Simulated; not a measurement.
**Trial structures of SnH2Br2: starts and ends**

Method: DFT PBE, scalar-relativistic, plane waves, PAW. Settings: cutoff 420 eV, Γ-centred meshes spaced at most about 0.3 Å⁻¹, and about 0.25 Å⁻¹ or finer for metals (2π included), Gaussian smearing. No spin polarisation in the final relaxations.

Each guess was relaxed in cell and atoms at zero pressure, within the symmetry of its start. All energies are static (0 K, no zero-point motion). Coordination counts Br or H atoms around Sn (for each partner element, those within 1.25 times its shortest distance or 1.15 times the sum of covalent radii, where it is the nearest in units of that sum or under 1.3; the shortest distance is added where it exceeds 1.18 times the sum of covalent radii).

```tsv
guess	made from	start group	V start (Å³/atom)	end group	V end (Å³/atom)	coordination at the end	gap on mesh (eV)	E over the lowest end (meV/atom)
1	CaMg2Bi2 type	P-3m1	27.6	P-3m1	24.3	Sn 6	0	952
2	BaGe2Au2 type	I4/mmm	22.2	?	?	?	?	?
3	SrGe2Ru2 type	I4/mmm	22.6	I4/mmm	19.1	Sn 8 from 3.7 Å	0	955
4	Rb2PtC2 type	P-3m1	23.0	P-3m1	32.5	Sn 6	2.14	0
```

Guess 2 as it starts:

```
Sn H Br
1.0
    -2.30432    2.30432    5.23121
     2.30432   -2.30432    5.23121
     2.30432    2.30432   -5.23121
Sn H Br
1 2 2
Direct
  0.00000 0.00000 0.00000
  0.62503 0.62503 0.00000
  0.37497 0.37497 0.00000
  0.75000 0.25000 0.50000
  0.25000 0.75000 0.50000
```

Problem. Predict the end of this guess and its energy over the lowest end.

Solution. It ends in space group I4/mmm (No. 139), with a = 5.229 Å, c = 7.503 Å, 20.5 Å³/atom and a gap of 2.08 eV. It lies 87 meV/atom over the lowest end, above guess 4 and below guess 1. Counting Br or H atoms around Sn, this end has Sn 8 and the lowest (guess 4) has Sn 6. This end and the lowest (guess 4) both hold H–H pairs as short as in free H₂ molecules.

```cif
data_structure
_symmetry_space_group_name_H-M 'P 1'
_symmetry_Int_Tables_number 1
_cell_length_a 5.2672
_cell_length_b 5.2672
_cell_length_c 5.2672
_cell_angle_alpha 120.485
_cell_angle_beta 120.485
_cell_angle_gamma 89.162
_cell_volume 102.56
loop_
_atom_site_label
_atom_site_type_symbol
_atom_site_fract_x
_atom_site_fract_y
_atom_site_fract_z
_atom_site_occupancy
Sn1 Sn 0.00000 0.00000 0.00000 1
H1 H 0.54994 0.54994 0.00000 1
H2 H 0.45006 0.45006 0.00000 1
Br1 Br 0.75000 0.25000 0.50000 1
Br2 Br 0.25000 0.75000 0.50000 1
```

Formation energies are uncorrected and refer to the elements' standard structures at the same level (H₂ as a molecule). The references include grey tin and crystalline Br.

Problem. Is the lowest end bound against the elements?

Solution. Yes: its formation energy is −0.471 eV/atom. Whether it is stable depends on the other phases of the system, which aren't compared here.

For metals, differences of a few meV/atom aren't resolved. Weakly bound directions are ill-defined at this level, which has no dispersion term (P-3m1 at 32.5 Å³/atom, P-3m1 at 24.3 Å³/atom, I4/mmm at 19.1 Å³/atom), and this can change margins and order among such cells. Kohn–Sham gaps at this level usually fall short of measured ones. H stands nearly free of neighbours here, and without spin polarisation the energy of such atoms comes out too high. The reference form of Br is held partly by dispersion forces, which this level lacks. With hydrogen, zero-point motion can shift formation energies by some tens of meV/atom. Cells relaxed within their symmetry can be saddle points. A lower structure may well exist outside this small set. Some structure types and database cells were kept out of the candidates from the start, so a known form may be missing.

Run times: 4 of the runs behind this (PBE cell relaxation; inputs of 5 atoms) took 33 s to 4.5 min of wall time each, on one thread of Arm Neoverse V1. Launch command: `dft run input.yaml --threads 1 --pin off --max-ram 2560MiB --backend cpu --events-out ev --progress --plain --runs-dir out`. The hosts were shared, and the program was a development build.
